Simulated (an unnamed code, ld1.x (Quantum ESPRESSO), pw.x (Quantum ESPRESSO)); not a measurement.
**zirconium: does the RRKJ potential hold in the solid?**

ld1.x (Quantum ESPRESSO) 7.5 input, shortened:

```
&input
   title='Zr', zed=40., rel=1, dft='PBESOL', iswitch=3,
   config='[Kr] 4d2 5s2 5p0'
 /
 &inputp
   pseudotype=2, tm=.false., lloc=0,
   nlcc=.true.
 /
3
5P  2  1   0.00   0.00  3.65  3.65  0.0
4D  3  2   2.00   0.00  2.40  2.40  0.0
5S  1  0   2.00   0.00  2.35  2.35  0.0
 &test
   configts(1)='4d2 5s2 5p0'
 /
```

Atomic tests: cutoffs needed: 21 Ry and 30 Ry (the cutoffs (Ry, on a coarse ladder) from which the occupation-weighted sum of valence levels, in a spherical-Bessel basis at the reference potential, stays within 10 and 1 mRy of its value at 400 Ry); ghost test: no extra level below or beside the all-electron valence levels (p, d, s, f tested) (spherical-Bessel basis up to 400 Ry, 20 bohr box); largest excitation error: -335 meV (all-electron minus pseudo) for 4d1 5s0 5p0, out of 7 test configurations.

Crystal test: diamond Zr in pw.x 7.5, no spin, 8³ k-points, Fermi–Dirac smearing 0.01 Ry, cutoffs 50/200 Ry. The lattice is a test structure that the element need not adopt, and mesh and smearing are coarse.

pw.x input:

```
&control
  calculation='scf', prefix='x', pseudo_dir='./', outdir='./tmp', tstress=.true., disk_io='none'
/
&system
  ibrav=0, nat=2, ntyp=1, ecutwfc=50, ecutrho=200, nbnd=11,
  occupations='smearing', smearing='fd', degauss=0.01
/
&electrons
  conv_thr=1e-09, mixing_beta=0.4, electron_maxstep=70
/
ATOMIC_SPECIES
Zr 1.0 Zr.UPF
CELL_PARAMETERS angstrom
  0.00000000 3.07626691 3.07626691
  3.07626691 0.00000000 3.07626691
  3.07626691 3.07626691 0.00000000
ATOMIC_POSITIONS crystal
Zr 0.0000 0.0000 0.0000
Zr 0.2500 0.2500 0.2500
K_POINTS automatic
8 8 8 0 0 0
```

```bash
pw.x < Zr.scf.in > Zr.scf.out
```

Q: How does the run end?

A: It converges; the pressure is 1.76 GPa against 0.02 GPa from all-electron LAPW. The largest radius (3.65 bohr) exceeds half the bond length (2.52 bohr), so the spheres overlap, which is one possible source of error among others. This is a poor potential for the solid. The logarithmic derivative shows an extra or strongly shifted pseudo pole above the reference energy (s near 1.52 Ry). The log shows:

```
     number of k points=    29  Fermi-Dirac smearing, width (Ry)=  0.0100
     iteration #  1     ecut=    50.00 Ry     beta= 0.40
     total energy              =     -19.25944275 Ry
     estimated scf accuracy    <       0.02597826 Ry
     iteration #  2     ecut=    50.00 Ry     beta= 0.40
     total energy              =     -19.26181040 Ry
     estimated scf accuracy    <       0.00148442 Ry
     iteration #  3     ecut=    50.00 Ry     beta= 0.40
     total energy              =     -19.26233642 Ry
     estimated scf accuracy    <       0.00011271 Ry
     iteration #  4     ecut=    50.00 Ry     beta= 0.40
     total energy              =     -19.26235658 Ry
     estimated scf accuracy    <       0.00004278 Ry
     iteration #  5     ecut=    50.00 Ry     beta= 0.40
     total energy              =     -19.26236401 Ry
     estimated scf accuracy    <       0.00000025 Ry
     iteration #  6     ecut=    50.00 Ry     beta= 0.40
     total energy              =     -19.26236465 Ry
     estimated scf accuracy    <       0.00000014 Ry
     iteration #  7     ecut=    50.00 Ry     beta= 0.40
     total energy              =     -19.26236462 Ry
     estimated scf accuracy    <       0.00000007 Ry
     iteration #  8     ecut=    50.00 Ry     beta= 0.40
     total energy              =     -19.26236462 Ry
     estimated scf accuracy    <          3.5E-09 Ry
     iteration #  9     ecut=    50.00 Ry     beta= 0.40
     the Fermi energy is     5.4734 ev
!    total energy              =     -19.26236463 Ry
     estimated scf accuracy    <          1.2E-11 Ry
     smearing contrib. (-TS)   =      -0.02028346 Ry
     The total energy is F=E-TS. E is the sum of the following terms:
     one-electron contribution =       7.84524332 Ry
     hartree contribution      =       0.65772426 Ry
     xc contribution           =     -12.91891900 Ry
     ewald contribution        =     -14.82612974 Ry
     convergence has been achieved in   9 iterations
          total   stress  (Ry/bohr**3)                   (kbar)     P=       17.61
     Message from routine punch:
     Nothing written, as per user request (disk_io='none')
```

One of the runs behind this took 1.4 s (wall time) on one thread of Arm Neoverse V1. The machine was shared, so the time is rough.
